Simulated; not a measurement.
What DFT gives for NaLuS$_{2}$

```xyz
4
Lattice="3.6856 0.0000 0.0000 -1.8428 3.1918 0.0000 -1.8428 1.0639 6.8041" Properties=species:S:1:pos:R:3 pbc="T T T"
Lu    0.0000    2.1279    3.4020
Na    0.0000    0.0000    0.0000
S    -1.8428    3.1918    4.7701
S     1.8428    1.0639    2.0339
```

Single point with PBE, no spin polarisation. Cutoff 420 eV, PAW datasets, 8×8×8 Γ-centred k mesh, fermi-dirac filling (width 0.1 eV).

Problem. Is it stable against the elements?

Solution. -1.66 eV an atom against the elements' usual phases (free molecules for gases, crystals otherwise, with no correction for O₂ or N₂), so it is bound against them; other compounds may still compete. Relaxing would lower it.

Problem. Is the cell too large or too small?

Solution. The pressure is 13.1 GPa (compression positive), so with the atoms held at these fractions the cell would first expand; the forces are large, so a full relaxation may end otherwise. The principal stresses 9.2, 15.0, 15.0 GPa differ, so its shape would change too.

Problem. Describe some of the short contacts.

Solution. Lu–S at 2.53 Å: least valence density 0.43 e/Å³ and ELF 0.29 there. Na–S at 2.94 Å: least valence density 0.07 e/Å³ and ELF 0.02 there, a closed-shell (ionic or weak) contact. These are pseudo-fields; inside the PAW spheres they differ from the all-electron ones.

Problem. What is the character of the valence top and the conduction bottom?

Solution. Within 0.7 eV of the edges, the states project mainly on S p (89 %) below the gap and on Lu d (66 %) and S p (13 %) above it.

Problem. Which atom feels the largest force, and which way?

Solution. The largest is on S3 (and as large on other atoms): 2.27 eV/Å, components (0.00, 0.00, 2.27). It makes 123° with the line to a nearest neighbour, Lu1 at 2.53 Å.

Problem. How is the charge shared?

Solution. Bader charges in e: Na +0.85, Lu +1.83, S -1.34. In the mean Lu gives up most and S takes most.

Problem. What is the band gap?

Solution. The gap is 1.97 eV, indirect (the least direct gap found is 3.02 eV). A semilocal functional usually gives too small a gap.

Origin: a known structure type with other elements, at an estimated volume, so it need not be a known compound. Caveats: atoms or cell far from equilibrium.

The run behind this (4 atoms in its input) took 31 s on one thread (processor not recorded). The program was a development build.
